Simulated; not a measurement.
InAs (wurtzite), relaxed with r2SCAN: 3 runs in a plane-wave code, each a construction of maximally localised Wannier functions. The symmetry is P6_3mc (No. 186, hexagonal); a = 4.312 Å, c = 7.079 Å in the conventional setting, 28.50 Å³ an atom. Around In lie 4 As at 2.64–2.65 Å; around As lie 4 In at 2.64–2.65 Å. Simulation only: spin-unpolarised, and no claim that this is the phase found in nature.

```xyz
4
Lattice="4.3121 0.0000 0.0000 -2.1560 3.7344 0.0000 0.0000 0.0000 7.0792" Properties=species:S:1:pos:R:3 pbc="T T T"
In    0.0000    2.4896    0.0017
In    2.1560    1.2448    3.5412
As    0.0000    2.4896    2.6530
As    2.1560    1.2448    6.1926
```

Windows count from the top of the filled bands; a dash means that no such window was set (without an outer window there is no disentanglement).

```
functional  SCF mesh  trial orbitals  functions   mesh  window (eV)  frozen (eV)  Ω total (Å²)  Ω invariant (Å²)  largest spread (Å²)  least projectability  interpolation miss of the model's filled bands (eV, to the nearest computed level)
    r2SCAN     6×6×4      As s, As p          8  6×6×2            –            –         18.67             17.05                 2.34                  0.72                                                                               0.492
    r2SCAN     6×6×4            As p          6  6×6×2            –            –         20.85             19.60                 3.53                  0.64                                                                               0.472
     HSE06     6×6×2      As s, As p          8  6×6×2            –            –         18.13             16.59                 2.27                  0.73                                                                                   –
```

No spin-orbit coupling is included; it can move band edges with weight on the heavy atoms by tenths of an eV.

Timing: 3 timed runs behind this (inputs of 4 atoms) needed 13 s to 2.3 min of wall time each, on 4 threads of Arm Neoverse V2. Launch command: `dft run input.yaml --threads 4 --pin off --max-ram 3686MiB --backend cpu --events-out ev --progress --plain --runs-dir out`. The hosts were shared with other jobs. The program was a development build.
